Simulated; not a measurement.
Relaxing SrSi6

These are results of an electronic-structure code, DFT PBE, scalar-relativistic, plane waves, PAW, not measurements.

SrSi6 was placed on the sites of a reported CaB6 cell (Pm-3m, No. 221), with Sr in place of Ca, Si in place of B, at a guessed volume.

The final relaxation ran on this input, with the default PAW datasets:

```yaml
crystal:
  lattice:
    - [5.7542770302, 0.0, 0.0]
    - [0.0, 5.7542770302, 0.0]
    - [0.0, 0.0, 5.7542770302]
  atoms:
    - { symbol: Sr, position: [0.0, 0.0, 0.0] }
    - { symbol: Si, position: [0.5, 0.5, 0.1959741279] }
    - { symbol: Si, position: [0.5, 0.5, 0.8040258721] }
    - { symbol: Si, position: [0.1959741279, 0.5, 0.5] }
    - { symbol: Si, position: [0.8040258721, 0.5, 0.5] }
    - { symbol: Si, position: [0.5, 0.1959741279, 0.5] }
    - { symbol: Si, position: [0.5, 0.8040258721, 0.5] }
basis:
  ecutwfc: 420
kpoints:
  mp_grid: { grid: [8, 8, 8] }
hamiltonian:
  xc: pbe
scf:
  occupations: { method: gaussian, width: 0.1 }
output:
  forces: true
  stress: true
  eigenvalues: true
relax:
  adjacent_minimum: "off"
  f_tol: 0.01
  max_steps: 80
  cell: { stress_tol: 0.05 }
```

Launched as:

```bash
dft run input.yaml --threads 1 --pin off --max-ram 2560MiB --backend cpu --events-out ev --progress --plain --runs-dir out
```

It took 44 s on 1 thread of Arm Neoverse V1, on a shared host, peak memory 0.46 GiB.

End of the output:

```
SCF converged after 5 iterations
Free energy (F): -7354.801173 eV
Harris-Foulkes:  -7354.801173 eV  (|F-HF|=2.18e-11)
Internal energy: -7354.784216 eV  (E = F + TS)
E sigma→0 (E₀):  -7354.792695 eV
Entropy (-TS):   -0.016958 eV (-2.423 meV/atom)
Fermi energy:    5.270646 eV
--- Per-component energies (eV) ---
  E_band       = -147.560264
  E_kinetic    = 478.981621
  E_local      = -1077.166840  (includes V_loc(G=0)·N_el)
  E_nonlocal   = 357.986969
  E_hartree    = 291.829571
  E_xc         = -501.373632
  E_vxc        = -437.964482  (∫ρ·V_xc dr)
  E_paw        = -5768.766852  (= ΣΔE_a)
  E_vpaw       = -53.056757  (= ΣTr[D̂ρ^β])
  E_aug_tail   = 0.000040  (compensation charges beyond the density's cutoff)
  E_ewald      = -1136.275092
  E_smearing   = -0.016958  (= −TS)
  E_closure    = 0.000000  (closes the sum)
  Σ components = -7354.801173   (vs F -7354.801173, Δ=0.00e0)
--- Forces (eV/Å), atoms counted from 1 ---
  atom   1  Sr     0.00000000     0.00000000     0.00000000
  atom   2  Si     0.00000000     0.00000000     0.00132811
  atom   3  Si     0.00000000     0.00000000    -0.00132811
  atom   4  Si     0.00132811     0.00000000     0.00000000
  atom   5  Si    -0.00132811     0.00000000     0.00000000
  atom   6  Si     0.00000000     0.00132811     0.00000000
  atom   7  Si     0.00000000    -0.00132811     0.00000000
  max |Σ_I F_I| component: 6.70e-17 eV/Å
--- Stress (GPa, compression-positive) ---
        0.046001       0.000000       0.000000
        0.000000       0.046001       0.000000
        0.000000       0.000000       0.046001
  P = ⅓ Tr σ = 0.0460 GPa (0.460 kbar)
--- Relaxed structure (3 steps of the walk, 3 accepted, 1 SCFs on fresh bases) ---
  F+E_penalty+E_count = -7354.80117340 eV   max|allowed force component| = 1.328e-3 eV/Å   (the final SCF, on the basis selected at the relaxed cell)
  cell:  # Å, volume = 196.8148 Å³
    - [5.816824, 0.000000, 0.000000]
    - [0.000000, 5.816824, 0.0]
    - [0.000000, 0.0, 5.816824]
  atoms:
    - { symbol: Sr, position: [0.000000, 0.000000, 0.000000] }
    - { symbol: Si, position: [0.5, 0.5, 0.197989] }
    - { symbol: Si, position: [0.5, 0.5, 0.802011] }
    - { symbol: Si, position: [0.197989, 0.5, 0.5] }
    - { symbol: Si, position: [0.802011, 0.5, 0.5] }
    - { symbol: Si, position: [0.5, 0.197989, 0.5] }
    - { symbol: Si, position: [0.5, 0.802011, 0.5] }
```

Total energies depend on the potentials used, so only differences within one code and one set of settings carry meaning.

The result has space group Pm-3m (No. 221). Sr has 24 Si at 4.27 Å; Si is coordinated by 1 Si at 2.30 Å and 4 Si at 2.48 Å.

Against the elements it lies at 0.61 eV/atom. The zero of energy is the elements' standard structures at the same level; no fitted shifts are applied.

The k mesh leaves about 4 meV/atom of noise in metals.

A structure relaxed within its symmetry needn't be a true minimum.